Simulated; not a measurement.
A crystal relaxed with r2SCAN has space group R3m:H (No. 160) and a = 3.353 Å, c = 33.166 Å.

| atom | site | x | y | z |
| --- | --- | --- | --- | --- |
| Xx | 3a | 0.0000 | 0.0000 | 0.0027 |
| Xx | 3a | 0.6667 | 0.3333 | 0.0794 |
| In | 3a | 0.3333 | 0.6667 | 0.1630 |
| In | 3a | 0.0000 | 0.0000 | 0.2531 |
| N | 3a | 0.6667 | 0.3333 | 0.0209 |
| N | 3a | 0.3333 | 0.6667 | 0.0975 |
| N | 3a | 0.0000 | 0.0000 | 0.1885 |
| N | 3a | 0.6667 | 0.3333 | 0.2782 |

With r2SCAN the gap is 0.44 eV and direct, at Γ. HSE06 gives a direct gap of 1.15 eV at Γ. Meshes: r2SCAN 8×8×8, HSE06 6×6×6.

Problem. Which element is Xx?
A. Tl
B. B
C. Ga
D. Al

Solution. C. Xx is Ga: an ordered 8-atom cell of InGaN2 on the zincblende lattice (R3m). Around Ga lie 4 N at 1.92–2.03 Å; around Ga lie 4 N at 1.94–2.03 Å; around In lie 4 N at 2.11–2.17 Å; around In lie 4 N at 2.11–2.14 Å; around N lie 4 Ga at 1.94–2.03 Å; around N lie 3 Ga at 2.03 Å and 1 In at 2.17 Å; around N lie 4 In at 2.11–2.14 Å; around N lie 1 Ga at 1.92 Å and 3 In at 2.11 Å.

These are computed values for a spin-unpolarised cell that may be hypothetical; none is a measurement.

The runs are scalar-relativistic, without spin-orbit coupling.

Time and hardware: 5 timed runs behind this (inputs of 8 atoms) took 11 s to 5.5 min of wall time each (median 57 s), on 4 threads of Arm Neoverse V2. Among them: r2SCAN single point, 24 s; r2SCAN relaxation, 98 s; HSE06 single point, 5.5 min. The times give a sense of scale, and aren't a controlled comparison. The hosts were shared with other jobs. The program was a development build.
